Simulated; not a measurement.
# Ti, dhcp: geometry optimisation

All numbers below come from an electronic-structure code, DFT, RPBE, plane waves (420 eV) with PAW, scalar-relativistic. The PAW files were generated under PBE, with cores re-solved for the functional.

k-point mesh 12×12×4, Fermi-Dirac smearing 0.1 eV, no spin polarisation. Cell and atoms relax.

Starting structure:

```yaml
crystal:
  lattice:
    - [2.9229395509, 0.0, 0.0]
    - [-1.4614697754, 2.5313399048, 0.0]
    - [0.0, 0.0, 9.5463205732]
  atoms:
    - { symbol: Ti, position: [0.0, 0.0, 0.0] }
    - { symbol: Ti, position: [0.0, 0.0, 0.5] }
    - { symbol: Ti, position: [0.3333333333, 0.6666666667, 0.25] }
    - { symbol: Ti, position: [0.6666666667, 0.3333333333, 0.75] }
hamiltonian:
  xc: rpbe
  pseudopotentials:
    kind: paw
    paw:
      Ti: "pseudopotentials/Ti.paw"
basis:
  ecutwfc: 420
  fft_grid_basis: typed
kpoints:
  mp_grid: { grid: [12, 12, 4], shift: [0, 0, 0] }
magnetization:
  spin_polarized: false
scf:
  occupations: { method: fermi_dirac, width: 0.1 }
relax:
  max_steps: 60
  f_tol: 0.01
  cell: {}
output:
  write_density: true
  write_potential: true
  elf: true
  volumetric_format: npy
```

Problem. What cell does the relaxation end in?

Solution. P6_3/mmc with a = 2.962 Å, c = 9.483 Å (c/a = 3.201); 18.02 Å³ per atom against 17.66 at the start (2.0 %).

Problem. How much energy does the relaxation gain?

Solution. 4.1 meV per atom.

Path of the relaxation (the plane waves are chosen anew near the end, which can shift the energy a little):

```tsv
step	E − E(final) (meV/atom)	V (Å³/atom)	P (GPa)	max force (eV/Å)
0	4.13	17.658	2.16	0.000
1	0.11	18.019	-0.01	0.000
2	0.05	18.026	-0.04	0.000
3	0.05	18.018	0.00	0.000
4	0.00	18.018	-0.01	0.000
```

Time and hardware: the RPBE relaxation behind this (4 atoms in its input) needed 24 s of wall time on 2 threads (processor not recorded). The program was a development build.
